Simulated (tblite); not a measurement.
# GFN2-xTB (tblite) on AlGaN2: a test of settings

Aim: start from a run with usual settings and see what each changed setting does to the results.

Method: GFN2-xTB (tblite), atoms fixed, no spin polarisation, in tblite 0.8.0.

## 1. Starting point

The structure is tetragonal, space group P-4m2 (No. 115). Conventional cell: a = 3.138 Å, b = 3.138 Å, c = 4.423 Å, α = 90.00°, β = 90.00°, γ = 90.00°. Al (site symmetry -4m2) is surrounded by 4 N at 1.89 Å. N (site symmetry 2mm) is surrounded by 2 Al at 1.89 Å and 2 Ga at 1.95 Å. Around Ga (site symmetry -4m2) lie 4 N at 1.95 Å.

Structure file:

```
CELL_PARAMETERS angstrom
3.13847 0.00000 0.00000
0.00000 3.13847 0.00000
0.00000 0.00000 4.42272
ATOMIC_POSITIONS crystal
Al 0.00000 0.00000 0.00000
N 0.00000 0.50000 0.23909
Ga 0.50000 0.50000 0.50000
N 0.50000 0.00000 0.76091
```

The structure type (ordered alloy on zincblende lattice) is imposed and need not be the compound's stable one.

## 2. The reference run

Contents of run.py:

```python
import json
from ase import Atoms
from ase.build import make_supercell
from ase.units import Bohr, GPa, Hartree
from tblite.interface import Calculator

atoms = Atoms(['Al', 'N', 'Ga', 'N'],
              cell=[[3.13846922, 0.0, 0.0], [0.0, 3.13846922, 0.0], [0.0, 0.0, 4.42272072]],
              scaled_positions=[[0.0, 0.0, 0.0], [0.0, 0.5, 0.239092759], [0.5, 0.5, 0.5], [0.5, 0.0, 0.760907241]],
              pbc=True)
cluster = make_supercell(atoms, [[3, 0, 0], [0, 3, 0], [0, 0, 2]])
calc = Calculator('GFN2-xTB', cluster.numbers, cluster.positions / Bohr, lattice=cluster.cell[:] / Bohr, periodic=cluster.pbc)
calc.set('temperature', 0.02 / Hartree)
calc.set('max-iter', 150)
res = calc.singlepoint()
levels = res.get('orbital-energies') * Hartree
nv = round(res.get('orbital-occupations').sum() / 2)
cells = len(cluster) // len(atoms)
out = {'energy_per_cell': res.get('energy') * Hartree / cells, 'homo': levels[nv - 1], 'lumo': levels[nv],
       'stress': (-res.get('virial') * Hartree / cluster.get_volume() / GPa).tolist(), 'charges': res.get('charges')[:len(atoms)].tolist(), 'electrons': 2 * nv / cells}
json.dump(out, open('results.json', 'w'))
for key, value in out.items():
    print(key, value)
```

Command:

```bash
$ python run.py
```

The program printed:

```text
------------------------------------------------------------
  cycle        total energy    energy error   density error
------------------------------------------------------------
      1     -138.5770832629  -1.3948972E+02   4.6058507E-01
      2     -144.4276904241  -5.8506072E+00   2.8430442E-01
      3     -147.1928753215  -2.7651849E+00   2.7339191E-01
      4     -149.3914776958  -2.1986024E+00   1.7364982E-01
      5     -149.2560104443   1.3546725E-01   5.4021343E-02
      6     -149.6021892691  -3.4617882E-01   2.7895061E-02
      7     -149.6064811059  -4.2918367E-03   1.3240744E-02
      8     -149.5949999179   1.1481188E-02   1.6183414E-02
      9     -149.6058238664  -1.0823949E-02   9.1128300E-03
     10     -149.6090036696  -3.1798032E-03   4.3629853E-03
     11     -149.6038407220   5.1629476E-03   9.6010029E-03
     12     -149.6071044134  -3.2636914E-03   6.2165347E-03
     13     -149.6097025341  -2.5981207E-03   1.5411960E-04
     14     -149.6097035853  -1.0512096E-06   9.5337736E-05
     15     -149.6097029266   6.5875926E-07   1.2119082E-04
     16     -149.6097041229  -1.1963489E-06   1.0969038E-05
     17     -149.6097041315  -8.5768761E-09   4.7497009E-06
------------------------------------------------------------

 total:                                   8.246 sec
energy_per_cell -226.17152289517261
homo -12.31555155134708
lumo -9.891957161109449
stress [[-5.371149463371791, -5.062569533026997e-06, -1.0053100898312475e-05], [-5.062569533073475e-06, -5.371281005995986, -9.600423661214249e-06], [-1.0053100899179925e-05, -9.60042366141024e-06, -5.979931968316647]]
charges [0.5599260923325777, -0.32543933984048246, 0.09089217582571457, -0.3254398784138084]
electrons 16.0
```

It took 8.9 s on 1 thread of Arm Neoverse V1, shared host; peak memory 0.12 GiB.

Gap 2.42 eV; pressure -5.6 GPa. The 72 atoms of the cluster fold only a few k-points onto the zone centre, so gap and energy may not be converged in the cluster's size.

## 3. Change: accuracy = 0.01

Edit run.py of step 2 so:

```diff
@@ -14,2 +14,3 @@
 calc.set('max-iter', 150)
+calc.set('accuracy', 0.01)
 res = calc.singlepoint()
```

Command:

```bash
$ python run.py
```

The program printed:

```text
------------------------------------------------------------
  cycle        total energy    energy error   density error
------------------------------------------------------------
      1     -138.5770832629  -1.3948972E+02   4.6058507E-01
      2     -144.4276904241  -5.8506072E+00   2.8430442E-01
      3     -147.1928753215  -2.7651849E+00   2.7339191E-01
      4     -149.3914776958  -2.1986024E+00   1.7364982E-01
      5     -149.2560104443   1.3546725E-01   5.4021343E-02
      6     -149.6021892691  -3.4617882E-01   2.7895061E-02
      7     -149.6064811059  -4.2918367E-03   1.3240744E-02
      8     -149.5949999179   1.1481188E-02   1.6183414E-02
      9     -149.6058238664  -1.0823949E-02   9.1128300E-03
     10     -149.6090036696  -3.1798032E-03   4.3629853E-03
     11     -149.6038407220   5.1629476E-03   9.6010029E-03
     12     -149.6071044134  -3.2636914E-03   6.2165347E-03
     13     -149.6097025341  -2.5981207E-03   1.5411960E-04
     14     -149.6097035853  -1.0512096E-06   9.5337736E-05
     15     -149.6097029266   6.5875926E-07   1.2119082E-04
     16     -149.6097041229  -1.1963489E-06   1.0969038E-05
     17     -149.6097041315  -8.5768761E-09   4.7497009E-06
     18     -149.6097041321  -6.2269123E-10   3.3830245E-06
     19     -149.6097041322  -9.2938990E-11   3.1388949E-06
     20     -149.6097041321   1.1317525E-10   3.3800612E-06
     21     -149.6097041323  -2.0881430E-10   2.2653705E-06
     22     -149.6097041324  -7.1423756E-11   1.7414550E-06
     23     -149.6097041324  -8.0149221E-12   1.5302266E-06
     24     -149.6097041324  -1.3642421E-11   1.2835740E-06
     25     -149.6097041324   2.5778490E-11   1.1096973E-06
     26     -149.6097041324  -2.0605739E-11   7.8377097E-07
     27     -149.6097041324  -2.1913138E-11   4.7580257E-07
     28     -149.6097041324  -7.7022833E-12   2.5463616E-07
     29     -149.6097041324   1.7053026E-12   1.8303371E-07
------------------------------------------------------------

 total:                                   8.893 sec
energy_per_cell -226.17152289657398
homo -12.315554978900478
lumo -9.891962894629604
stress [[-5.371259582968888, -5.062745552166745e-06, -1.016747133303209e-05], [-5.062745552140291e-06, -5.371259037283396, -9.486606842189455e-06], [-1.0167471333221382e-05, -9.486606842883898e-06, -5.979958174361884]]
charges [0.5599196076591231, -0.3254336081913851, 0.09088394803788086, -0.3254348565270233]
electrons 16.0
```

Wall time 9.5 s (1 thread of Arm Neoverse V1, shared host); peak memory 0.12 GiB.

Against the reference run the gap moves by 0.00 eV and the energy by 0.0 meV/atom.

## 4. Change: mixer-damping = 0.1

Edit run.py of step 3 so:

```diff
@@ -14,3 +14,3 @@
 calc.set('max-iter', 150)
-calc.set('accuracy', 0.01)
+calc.set('mixer-damping', 0.1)
 res = calc.singlepoint()
```

Command:

```bash
$ python run.py
```

The program printed:

```text
------------------------------------------------------------
  cycle        total energy    energy error   density error
------------------------------------------------------------
      1     -138.5770832629  -1.3948972E+02   4.6058507E-01
      2     -143.5304292497  -4.9533460E+00   3.8039539E-01
      3     -147.8386702960  -4.3082410E+00   2.4376017E-01
      4     -148.8990891165  -1.0604188E+00   2.2715080E-01
      5     -136.8488296472   1.2050259E+01   3.8733681E-01
      6     -144.0924043154  -7.2435747E+00   2.3016518E-01
      7     -146.5742949387  -2.4818906E+00   1.7917389E-01
      8     -149.2475792164  -2.6732843E+00   6.3775285E-02
      9     -149.4737231463  -2.2614393E-01   4.3138990E-02
     10     -149.5915276330  -1.1780449E-01   1.6835012E-02
     11     -149.5476901876   4.3837445E-02   3.1538015E-02
     12     -149.5991907889  -5.1500601E-02   1.5908172E-02
     13     -149.6060211409  -6.8303520E-03   6.9433401E-03
     14     -149.6090069636  -2.9858227E-03   3.3031984E-03
     15     -149.6094709214  -4.6395780E-04   2.3213608E-03
     16     -149.6096313911  -1.6046973E-04   1.1920971E-03
     17     -149.6096295496   1.8415500E-06   1.1056757E-03
     18     -149.6096924417  -6.2892156E-05   4.3021361E-04
     19     -149.6097025121  -1.0070339E-05   1.4181718E-04
     20     -149.6097031704  -6.5833862E-07   1.0806099E-04
     21     -149.6097040461  -8.7563143E-07   3.4566733E-05
     22     -149.6097041201  -7.4053673E-08   1.1495502E-05
------------------------------------------------------------

 total:                                   8.484 sec
energy_per_cell -226.1715228779827
homo -12.315562025770072
lumo -9.891922193004019
stress [[-5.371714174706325, -5.06238217034397e-06, -1.0054048260198713e-05], [-5.062382170236282e-06, -5.371851581814632, -9.599243664713183e-06], [-1.0054048259967532e-05, -9.599243665445803e-06, -5.98051883478133]]
charges [0.5599544120107419, -0.3254668444403641, 0.09091659790599271, -0.325467996215018]
electrons 16.0
```

It took 9.1 s on 1 thread of Arm Neoverse V1, shared host; peak memory 0.12 GiB.

Against the reference run the gap moves by 0.00 eV and the energy by 0.0 meV/atom.

## 5. Change: temperature = 0.1

Edit run.py of step 4 so:

```diff
@@ -12,5 +12,4 @@
 calc = Calculator('GFN2-xTB', cluster.numbers, cluster.positions / Bohr, lattice=cluster.cell[:] / Bohr, periodic=cluster.pbc)
-calc.set('temperature', 0.02 / Hartree)
+calc.set('temperature', 0.1 / Hartree)
 calc.set('max-iter', 150)
-calc.set('mixer-damping', 0.1)
 res = calc.singlepoint()
```

Command:

```bash
$ python run.py
```

The program printed:

```text
------------------------------------------------------------
  cycle        total energy    energy error   density error
------------------------------------------------------------
      1     -138.5770832629  -1.3948972E+02   4.6058507E-01
      2     -144.4276741368  -5.8505909E+00   2.8430472E-01
      3     -147.1928709288  -2.7651968E+00   2.7339194E-01
      4     -149.3914786037  -2.1986077E+00   1.7364962E-01
      5     -149.2560125161   1.3546609E-01   5.4021195E-02
      6     -149.6021894294  -3.4617691E-01   2.7895036E-02
      7     -149.6064812514  -4.2918220E-03   1.3240798E-02
      8     -149.5949995783   1.1481673E-02   1.6183687E-02
      9     -149.6058238949  -1.0824317E-02   9.1129838E-03
     10     -149.6090038653  -3.1799704E-03   4.3629480E-03
     11     -149.6038401646   5.1637006E-03   9.6015681E-03
     12     -149.6071042459  -3.2640813E-03   6.2169391E-03
     13     -149.6097027200  -2.5984741E-03   1.5412193E-04
     14     -149.6097037713  -1.0512898E-06   9.5339118E-05
     15     -149.6097031121   6.5921398E-07   1.2121660E-04
     16     -149.6097043089  -1.1968189E-06   1.0971535E-05
     17     -149.6097043175  -8.5815941E-09   4.7498354E-06
------------------------------------------------------------

 total:                                   8.267 sec
energy_per_cell -226.1715231763779
homo -12.315551925379948
lumo -9.8919570944807
stress [[-5.371125858289141, -5.0625678583403096e-06, -1.0053099398471203e-05], [-5.062567858121556e-06, -5.371257400958946, -9.600421705542876e-06], [-1.00530993984349e-05, -9.60042170580948e-06, -5.979901930229551]]
charges [0.5599261356507194, -0.3254393950106884, 0.09089224459980116, -0.3254399337639706]
electrons 16.0
```

Wall time 8.9 s (1 thread of Arm Neoverse V1, shared host); peak memory 0.12 GiB.

Against the reference run the gap moves by 0.00 eV and the energy by 0.0 meV/atom.

## 6. Change: mixer-damping = 1.0

Edit run.py of step 5 so:

```diff
@@ -12,4 +12,5 @@
 calc = Calculator('GFN2-xTB', cluster.numbers, cluster.positions / Bohr, lattice=cluster.cell[:] / Bohr, periodic=cluster.pbc)
-calc.set('temperature', 0.1 / Hartree)
+calc.set('temperature', 0.02 / Hartree)
 calc.set('max-iter', 150)
+calc.set('mixer-damping', 1.0)
 res = calc.singlepoint()
```

Command:

```bash
$ python run.py
```

The program printed:

```text
------------------------------------------------------------
  cycle        total energy    energy error   density error
------------------------------------------------------------
      1     -138.5770832629  -1.3948972E+02   4.6058507E-01
      2     -50.35292157088   8.8224162E+01   1.0278541E+00
      3     -138.4110112572  -8.8058090E+01   4.1362914E-01
      4     -149.0352451896  -1.0624234E+01   8.5481598E-02
      5     -146.1245041651   2.9107410E+00   1.9529989E-01
      6     -149.4759032088  -3.3513990E+00   3.9613865E-02
      7     -149.5969296098  -1.2102640E-01   1.2242945E-02
      8     -149.6051313265  -8.2017167E-03   1.5053917E-02
      9     -149.6091406931  -4.0093666E-03   3.3886144E-03
     10     -149.6096325407  -4.9184758E-04   1.5363286E-03
     11     -149.6096800427  -4.7502040E-05   5.8092038E-04
     12     -149.6096977537  -1.7711018E-05   4.1749794E-04
     13     -149.6097017836  -4.0298453E-06   1.9169380E-04
     14     -149.6097034750  -1.6914355E-06   1.0751387E-04
     15     -149.6097038823  -4.0729412E-07   7.1343099E-05
     16     -149.6097040388  -1.5651105E-07   4.7273422E-05
     17     -149.6097041222  -8.3378865E-08   1.6893106E-05
------------------------------------------------------------

 total:                                   8.258 sec
energy_per_cell -226.17152288115602
homo -12.315514062362654
lumo -9.891955444607413
stress [[-5.370623233002586, -5.061920026409248e-06, -9.843209124732697e-06], [-5.061920026529116e-06, -5.370741742931606, -9.808968355576667e-06], [-9.843209124993415e-06, -9.808968356340418e-06, -5.979390916570715]]
charges [0.5598714182331517, -0.3254329199662034, 0.09092442688530111, -0.3254269929508662]
electrons 16.0
```

Run time: 8.9 s. Hardware: 1 thread of Arm Neoverse V1, shared host; peak memory 0.12 GiB.

Against the reference run the gap moves by 0.00 eV and the energy by 0.0 meV/atom.

## 7. Change: cluster = 1x1x1

Edit run.py of step 6 so:

```diff
@@ -10,3 +10,3 @@
               pbc=True)
-cluster = make_supercell(atoms, [[3, 0, 0], [0, 3, 0], [0, 0, 2]])
+cluster = make_supercell(atoms, [[1, 0, 0], [0, 1, 0], [0, 0, 1]])
 calc = Calculator('GFN2-xTB', cluster.numbers, cluster.positions / Bohr, lattice=cluster.cell[:] / Bohr, periodic=cluster.pbc)
@@ -14,3 +14,2 @@
 calc.set('max-iter', 150)
-calc.set('mixer-damping', 1.0)
 res = calc.singlepoint()
```

Command:

```bash
$ python run.py
```

The program printed:

```text
------------------------------------------------------------
  cycle        total energy    energy error   density error
------------------------------------------------------------
      1     -7.189658857034  -7.2403609E+00   6.8245151E-01
      2     -7.758315024760  -5.6865617E-01   1.2205488E+00
      3     -7.464607237769   2.9370779E-01   1.1581699E+00
      4     -7.721521558350  -2.5691432E-01   7.9044321E-01
      5     -7.765999903514  -4.4478345E-02   8.4263459E-01
      6     -7.243039102100   5.2296080E-01   6.8886177E-01
      7     -7.634818161166  -3.9177906E-01   5.3960302E-01
      8     -7.779937562090  -1.4511940E-01   4.6971168E-01
      9     -7.994131975680  -2.1419441E-01   2.8955447E-01
     10     -7.921138529603   7.2993446E-02   1.4154996E-01
     11     -8.013092285238  -9.1953756E-02   5.3287426E-02
     12     -8.022805718098  -9.7134329E-03   3.8301548E-02
     13     -8.029930601660  -7.1248836E-03   1.7670894E-02
     14     -8.031838400095  -1.9077984E-03   4.7535141E-03
     15     -8.031873481262  -3.5081167E-05   3.0755219E-03
     16     -8.031877446650  -3.9653881E-06   9.3215137E-04
     17     -8.031877507387  -6.0736639E-08   5.5197928E-04
     18     -8.031877504107   3.2801282E-09   4.4899280E-04
     19     -8.031877495795   8.3116110E-09   1.6518945E-04
     20     -8.031877499900  -4.1050381E-09   1.0701343E-04
     21     -8.031877498629   1.2708075E-09   1.9490424E-04
     22     -8.031877500851  -2.2221212E-09   2.0974619E-04
     23     -8.031877497946   2.9055283E-09   2.8624058E-04
     24     -8.031877499488  -1.5425368E-09   5.1935626E-05
     25     -8.031877499519  -3.0814462E-11   7.2746024E-06
------------------------------------------------------------

 total:                                   0.600 sec
energy_per_cell -218.55851913984543
homo -11.826487122517705
lumo -10.066921553123601
stress [[6.573769373785578, -1.1751737793423164e-05, -1.727699990461742e-05], [-1.175173779361464e-05, 6.573613025556709, -1.6279722570622254e-05], [-1.7276999906792424e-05, -1.6279722569461805e-05, -0.0024141510251953014]]
charges [0.4180891193375694, -0.2964430910732876, 0.1747917245082694, -0.2964377527725608]
electrons 16.0
```

Wall time 1.2 s (1 thread of Arm Neoverse V1, shared host); peak memory 0.091 GiB.

Against the reference run the gap moves by -0.66 eV and the energy by +1903.3 meV/atom. One cell at the zone centre alone can't describe the crystal.

## 8. Results

| change | ends | gap (eV) | energy (meV/atom) | pressure (GPa) | time |
| --- | --- | --- | --- | --- | --- |
| none | converged | 2.42 | 0 | -5.6 | 8.9 s |
| accuracy = 0.01 | converged | 0.00 | 0.0 | 0.0 | 9.5 s |
| mixer-damping = 0.1 | converged | 0.00 | 0.0 | 0.0 | 9.1 s |
| temperature = 0.1 | converged | 0.00 | 0.0 | 0.0 | 8.9 s |
| mixer-damping = 1.0 | converged | 0.00 | 0.0 | 0.0 | 8.9 s |
| cluster = 1x1x1 | converged | -0.66 | +1903.3 | +10.0 | 1.2 s |

The first row holds values, the others changes from it. Keys are the program's: temperature in eV (tblite) or K (CP2K), cutoffs in Ry, CUTOFP in Å. Among the numerical settings, cluster = 1x1x1 moves the energy most (+1903.3 meV/atom). The changed runs test settings; they are no properties of the crystal.
